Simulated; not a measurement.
Competing defect configurations in spinel ZnGa2O4, charge 0

Calculated with an electronic-structure code (density functional theory, PAW, plane waves); no spin–orbit coupling unless a column names it. Supercell Ga16O31Zn7, charge 0, a = 8.340 Å, b = 8.340 Å, c = 8.340 Å, α = 90.00°, β = 90.00°, γ = 90.00°, the single k point (¼, ¼, ¼) without its symmetry partners. All starts hold the same atoms, so total energies compare directly. Each was relaxed with PBEsol in a fixed cell; other functionals are single points on PBEsol atoms.

Starts (places in fractions of the cell):
- start 1: a Zn vacancy and an O vacancy, 5.58 Å apart on the ideal sites at (0.875, 0.375, 0.375; 0.261, 0.761, 0.761)
- start 2: a Zn vacancy and an O vacancy, 4.44 Å apart on the ideal sites at (0.875, 0.375, 0.375; 0.511, 0.011, 0.239)
- start 3: a Zn vacancy and an O vacancy, 3.49 Å apart on the ideal sites at (0.875, 0.375, 0.375; 0.261, 0.261, 0.261)
- start 4: a Zn vacancy and an O vacancy, 1.97 Å apart on the ideal sites at (0.875, 0.375, 0.375; 0.739, 0.239, 0.239)

Q: Which start is likely to end lowest, and by about how much?

A: PBEsol: start 4, by 0.86 eV over the next; HSE06: start 4, by 0.86 eV over the next.

| start | PBEsol energy above the lowest (eV) | HSE06 energy above the lowest (eV) | moment (μB; PBEsol, HSE06) | nearest atoms at the end (Å) |
| --- | --- | --- | --- | --- |
| start 1 | 0.86 | 0.86 | 0 (no spin) | Zn 1.68, O 2.02, O 2.02, O 2.03 |
| start 2 | 0.91 | 0.98 | 0 (no spin) | O 2.04, O 2.05, O 2.06, O 2.19 |
| start 3 | 1.15 | 1.23 | 0 (no spin) | O 1.97, O 2.05, O 2.06, O 2.06 |
| start 4 | 0.00 | 0.00 | 0 (no spin) | O 2.03, O 2.04, O 2.04, Ga 3.40 |

The functionals agree on the lowest. By HSE06 the Boltzmann weight of the second against the lowest is about 4e-05 at 1000 K, before site counts and vibrations. In start 1 an atom moved over 1.2 Å, so the end is another structure than the start's name says.

Nearest atoms count from the first placed atom, else from the first vacant site. Each end is a point of small forces, not tested as a minimum, and a lower structure may exist that no start reached.

Time and hardware: 8 timed runs behind this (inputs of 54 atoms) needed 17 s to 6.5 min of wall time each (median 75 s), on 8 threads of various AMD EPYC, Arm Neoverse and Intel Xeon processors. Of these: PBEsol relaxation (3 runs), 17 to 84 s each; HSE06 single point (4 runs), 69 s to 6.5 min each. Launch command: `dft run in.yaml --threads 8 --pin off --max-ram 13300MiB --runs-dir r --events-out ev --progress --plain`. This isn't a like-for-like benchmark. The hosts were shared, so the times are rough. The program was a development build.
